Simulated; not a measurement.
# Equation of state of iron, diamond

The calculation used DFT, RPBE, plane waves (420 eV) with PAW, scalar-relativistic. (PAW data from PBE, frozen cores regenerated.)

The cell is scaled uniformly from the relaxed one, with fractional coordinates and shape fixed. Energies are extrapolated to zero smearing, pressures are those at the given smearing. Magnetic state: non-magnetic.

```
V (Å³/atom)  E − E₀ (meV/atom)  P (GPa)
     13.054              120.0    24.44
     13.647               49.0    14.44
     14.241               11.2     6.43
     14.834                0.0     0.01
     15.428               10.1    -5.14
     16.021               37.4    -9.26
     16.614               78.4   -12.56
```

(1) Fit a third-order Birch-Murnaghan equation.

## Answers

(1) V₀ = 14.83 Å³/atom, B₀ = 144 GPa, B₀′ = 4.5.

Run times: 7 timed runs behind this (RPBE equation of state; inputs of 2 atoms) took 10 to 21 s of wall time each (median 17 s), on 2 threads (processor not recorded). The program was a development build.
